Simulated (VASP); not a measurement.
Input of a VASP 6.6.1 run:

The input INCAR:

```
SYSTEM = CeO
ALGO     = Fast           ! electronic algorithm
EDIFF    = 1E-6           ! SCF threshold, eV
ENCUT    = 520            ! plane-wave cutoff, eV
GGA      = PE             ! functional
ISIF     = 2              ! what is computed and relaxed
ISMEAR   = 0              ! smearing method
ISPIN    = 2              ! spin polarisation
LASPH    = .TRUE.         ! aspherical terms in the spheres
LCHARG   = .TRUE.         ! write CHGCAR
LDAU     = .TRUE.         ! DFT+U
LDAUJ    = 0 0          
LDAUL    = 3 -1           ! shell
LDAUPRINT= 1            
LDAUTYPE = 2            
LDAUU    = 4 0            ! U, eV
LELF     = .TRUE.         ! ELF
LMAXMIX  = 6              ! l up to which the mixer works
LORBIT   = 11             ! projections on sites
LREAL    = .FALSE.        ! projectors in reciprocal space
LVHAR    = .TRUE.       
LWAVE    = .FALSE.        ! write WAVECAR
MAGMOM   = -0.71 0        ! initial moments
NBANDS   = 20             ! bands
NELM     = 120            ! most SCF steps
PREC     = Accurate       ! precision mode
SIGMA    = 0.05           ! smearing width, eV
```

Contents of KPOINTS:

```
k-points
0
G
  6 6 6
  0 0 0
```

The input POSCAR:

```
CeO
1.0
    0.0000000000      2.6331826700      2.6331826700
    2.6331826700      0.0000000000      2.6331826700
    2.6331826700      2.6331826700      0.0000000000
Ce O
1 1
Direct
    0.0000000000      0.0000000000      0.0000000000
    0.2500000000      0.2500000000      0.2500000000
```

Potentials or basis: VASP PAW PBE potentials, release 64 (Ce, O).

Command:

```sh
$ cat potpaw_PBE.64/Ce/POTCAR potpaw_PBE.64/O/POTCAR > POTCAR
$ mpirun -np 1 vasp_std > vasp.out
```

Question: Estimate the pressure.

Answer: 21.8 GPa.

Question: What does it give for the band gap on the k mesh?

Answer: None (metal or under the smearing width).

Eigenvalues of the final occupation matrices:
| site | spin | trace | eigenvalues |
| --- | --- | --- | --- |
| site 1 f | 1 | 0.09 | 0.01 0.01 0.01 0.01 0.01 0.01 0.03 |
| site 1 f | 2 | 1.02 | 0.01 0.01 0.01 0.03 0.03 0.03 0.87 |

Caveat: the magnetic or orbital state may not be the lowest; spin-orbit coupling is left out, which moves the levels of the heavy elements. The state reached can hang on the start; a lower one may exist.

The PBE+U single point behind this (2 atoms in its input) took 66 s of wall time on one MPI rank of Intel Xeon 6975P-C (Granite Rapids). The host was shared with other jobs.
